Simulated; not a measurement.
Input and output of a relaxation of cell and atoms on Sn₂TeS, ordered on the rocksalt lattice with 4 atoms a cell (a PAW code, PBE). The starting cell was estimated from covalent radii.

```yaml
crystal:
  lattice:
    - [1.945078221, 1.1229914345, 6.3525988683]
    - [-1.945078221, 1.1229914345, 6.3525988683]
    - [0.0, -2.245982869, 6.3525988683]
  atoms:
    - { symbol: S, position: [1.0, 0.0, 0.0] }
    - { symbol: Te, position: [0.5, 0.5, 0.5] }
    - { symbol: Sn, position: [0.25, 0.25, 0.25] }
    - { symbol: Sn, position: [0.75, 0.75, 0.75] }
kpoints:
  mp_grid: { grid: [8, 8, 8] }
hamiltonian:
  xc: pbe
scf:
  occupations: { method: fermi_dirac, width: 0.02 }
relax:
  f_tol: 0.005
  cell: {}
```

Some lines of the output have been replaced by numbered gaps.
```
Pseudopotential: S, paw, valence charge 6, recommended cutoff 420 eV (normal)
Pseudopotential: Te, paw, valence charge 16, recommended cutoff 420 eV (normal)
Pseudopotential: Sn, paw, valence charge 14, recommended cutoff 420 eV (normal)
Functional definition: PBE
Crystal: 4 atoms, lattice volume = 83.256 Å³
[1]
Bands: 30, of which v1, the nominal top of the filled ones, is band 25 counted from 1 (24 counted from 0)
[2]
preconditioner: auto → Kerker (q_TF=auto, 2.506 Å⁻¹)  [metal: Δε(μ)=0.027 eV  σ=0.020 eV  ℏωp=25.7 eV]
relax step 1: F+E_penalty+E_count = -19929.00594577 eV  max|allowed force component| = 2.852e0 eV/Å  Δτ_max = 0.0000 Å  P = +32.120 GPa  Ω = 83.256 Å³
--- Relaxed structure (7 steps of the walk, 7 accepted, 2 SCFs on fresh bases) ---
[3]
```

Task: Give the withheld lines. They hold the relaxed structure, the symmetry found, cutoff and plane waves at Γ.

Result:
```
[1]
Basis set: ecut = 420 eV, 1665 PW (Γ), FFT grids on a1−a3, a2−a3, a3
[2]
Symmetry: 12 space group operations
Space group: R-3m (ITA 166)
[3]
  F+E_penalty+E_count = -19931.76208684 eV   max|allowed force component| = 2.787e-3 eV/Å
  cell:  # Å, volume = 114.6185 Å³
    - [2.168278, 1.251856, 7.037752]
    - [-2.168278, 1.251856, 7.037752]
    - [0.000000, -2.503712, 7.037752]
  atoms:
    - { symbol: S, position: [1.000000, 0.000000, 0.000000] }
    - { symbol: Te, position: [0.500000, 0.500000, 0.500000] }
    - { symbol: Sn, position: [0.258952, 0.258952, 0.258952] }
    - { symbol: Sn, position: [0.741048, 0.741048, 0.741048] }
```
The trailing digits, and the zero of the energies, depend on the potentials and thresholds.

In 7 steps the volume changed by +37.7 %; between the first SCF and the last, each on a basis chosen for its cell, the energy fell by 689 meV an atom. Final cell: the symmetry is R-3m (No. 166, trigonal); conventional cell a = 4.337 Å, c = 21.113 Å, 28.65 Å³ an atom. S is surrounded by 6 Sn at 2.96 Å; Te is surrounded by 6 Sn at 3.17 Å; Sn is surrounded by 3 S at 2.96 Å and 3 Te at 3.17 Å.

Run as `dft run input.yaml --threads 2 --pin off --max-ram 2211MiB --backend cpu --events-out ev --progress --plain --runs-dir out`.

Values at 0 K without nuclear motion; spin polarisation is off, and the phase may be a hypothetical one.

Spin-orbit coupling is left out, which matters wherever the heavy atoms make up the band edges.

Wall time of the runs with 4 atoms in the input: PBE band structure, 34 s; PBE relaxation, 3 min. They ran on 2 threads (processor not recorded). This isn't a like-for-like benchmark. The program was a development build.
